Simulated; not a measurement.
**YbN, relaxed from a WC-type start to space group Amm2 (read at 0.02 Å)**

Computed with an electronic-structure code (plane waves, PAW, 420 eV cutoff): PBE+U (U_eff = 6 eV on Yb 4f), scalar-relativistic, collinear spin, 10×10×10 k-mesh, Gaussian smearing of 0.05 eV; PAW files: the program's generated set soft_2.

```
Yb N
1.0
     3.28271    0.00000    0.00000
    -1.64136    2.86171    0.00000
     0.00000    0.00000    2.99301
Yb N
1 1
Direct
  0.99834 0.99669 0.00000
  0.66832 0.33664 0.50000
```

The start was a prototype's sites filled with these elements. The Crystallography Open Database lists the compound in space group Fm-3m (rock salt), so this is a trial structure.

Magnetic state: ferromagnetic, site spin moments Yb 0.94 μB.

The cell above was scaled in volume, and shape and atoms were relaxed at each volume within its symmetry. Energies are counted from the cell above.

Cell and atoms are those of this level's equilibrium.

```csv
V (Å³/atom),ΔE (meV/atom),P (GPa),largest moment (μB)
13.29,20.7,9.2,0.95
13.50,10.5,6.4,0.95
13.78,2.5,3.0,0.94
14.06,0.0,-0.1,0.94
14.34,2.7,-2.9,0.93
14.62,9.9,-5.3,0.93
15.04,28.1,-8.4,0.91
15.46,53.7,-10.9,0.89
```

**Question.** What do the points give for the equilibrium volume, the bulk modulus and its pressure derivative (third-order Birch–Murnaghan)?

**Answer.** V0 = 14.04 Å³/atom, B0 = 145 GPa, B0′ = 4.9.

B0·V0 = 145.0 GPa × 14.04 Å³ = 12.71 eV/atom sets the scale: near the minimum ΔE ≈ ½ B0 V0 x², with x = V/V0 − 1, and a pressure of 1.5 GPa squeezes the volume by about 1 %. At the ends of the curve: x = −5.4 % predicts 18.6 meV/atom and the run gives 20.7; x = +10.1 % predicts 65.0 meV/atom and the run gives 53.7. Compression costs more and expansion less than the parabola says, since the crystal stiffens as it shrinks; B0′ measures that.

With a Hubbard U or exact exchange the result depends on the state in which the open shell ends, and a lower one can't be excluded. Scalar-relativistic only: spin–orbit splittings of the heavy atoms' levels are missing. Site moments are of spin, integrated over atomic spheres. The moments were started parallel, and the real magnetic order may be another.

Cost: 8 of the runs behind this (inputs of 2 atoms) took 49 s to 2 min of wall time each (median 86 s), on 2 threads of Arm Neoverse V2. Launch command: `dft run input.yaml --threads 2 --pin off --max-ram 2662MiB --backend cpu --events-out ev --progress --plain --runs-dir out`. The hosts were shared with other jobs. The program was a development build.
